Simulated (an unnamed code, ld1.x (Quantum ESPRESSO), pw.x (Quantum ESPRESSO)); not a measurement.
## Equation-of-state test of one PAW potential (Nd)

- Element: Nd (Z = 60)
- Generator: ld1.x (Quantum ESPRESSO) 7.5
- Type: PAW
- Functional: PBE
- Relativity: scalar-relativistic
- Frozen core: [Kr] 4d10
- Valence charge: 14
- Reference configuration: 4f4 5s2 5p6 5d0 6s2 6p0
- Partial waves: 5s (bound): rcut 1.90, rcutus 2.30 bohr; 6s (bound): rcut 1.90, rcutus 2.30 bohr; 5p (bound): rcut 2.25, rcutus 2.55 bohr; 6p (bound, empty): rcut 2.25, rcutus 2.55 bohr; 5d (bound, empty): rcut 2.95, rcutus 3.55 bohr; 5d channel at 0.25 Ry: rcut 2.95, rcutus 3.55 bohr; 4f (bound): rcut 1.05, rcutus 1.45 bohr; 4f channel at 3.9 Ry: rcut 1.05, rcutus 1.45 bohr
- Local potential: all-electron potential smoothed inside 1.10 bohr (lloc = -1)
- Core correction: Bessel-smoothed model core inside 0.95 bohr
- Augmentation charge: PSQ, inside the norm-conserving radii

Crystal test: fcc Nd in pw.x 7.5, no spin, 12³ k-points, Fermi–Dirac smearing 0.01 Ry, cutoffs 120/900 Ry. The lattice is a test structure that the element need not adopt, and mesh and smearing are coarse. Spin polarisation and strong correlation are left out, which matters for this element.

pw.x input:

```
&control
  calculation='scf', prefix='x', pseudo_dir='./', outdir='./tmp', tstress=.true., disk_io='none'
/
&system
  ibrav=0, nat=1, ntyp=1, ecutwfc=120, ecutrho=900, nbnd=15,
  occupations='smearing', smearing='fd', degauss=0.01
/
&electrons
  conv_thr=1e-09, mixing_beta=0.4, electron_maxstep=70
/
ATOMIC_SPECIES
Nd 1.0 Nd.UPF
CELL_PARAMETERS angstrom
  0.00000000 2.29845517 2.29845517
  2.29845517 0.00000000 2.29845517
  2.29845517 2.29845517 0.00000000
ATOMIC_POSITIONS crystal
Nd 0.0000 0.0000 0.0000
K_POINTS automatic
12 12 12 0 0 0
```

```bash
pw.x < Nd.scf.in > Nd.scf.out
```

Question: How does the run end?

Answer: Failed (cdiaghg: S matrix not positive definite). The atomic test gives a lowest overlap eigenvalue of -0.26 in the p channel. The largest radius (3.55 bohr) exceeds half the bond length (3.07 bohr), so the spheres overlap, which is one possible source of error among others. Note: ghost states, extra bound levels that the all-electron valence spectrum of the same l lacks: s at -94.8 eV, d at -26.7 eV (p not tested). A true bound ghost makes a file unfit for plane-wave use. Its overlap operator is not positive definite. Atomic configuration tests: test run stopped at test 3 of 7 (negative rho). The log shows:

```
Message from routine setup:
     using ibrav=0 with symmetry is DISCOURAGED, use correct ibrav instead
     lattice parameter (alat)  =       6.1426  a.u.
     unit-cell volume          =     163.8833 (a.u.)^3
     number of electrons       =        14.00
     number of Kohn-Sham states=           15
     kinetic-energy cutoff     =     120.0000  Ry
     charge density cutoff     =     900.0000  Ry
     scf convergence threshold =      1.0E-09
     Exchange-correlation= SLA  PW   PBX  PBC
     number of k points=    72  Fermi-Dirac smearing, width (Ry)=  0.0100
     iteration #  1     ecut=   120.00 Ry     beta= 0.40
     negative rho (up, down):  2.102E+02 0.000E+00
     total energy              =    -909.05525196 Ry
     estimated scf accuracy    <  265561.32676821 Ry
     iteration #  2     ecut=   120.00 Ry     beta= 0.40
     c_bands:  5 eigenvalues not converged
     c_bands:  4 eigenvalues not converged
     Error in routine cdiaghg (52):
     S matrix not positive definite
```
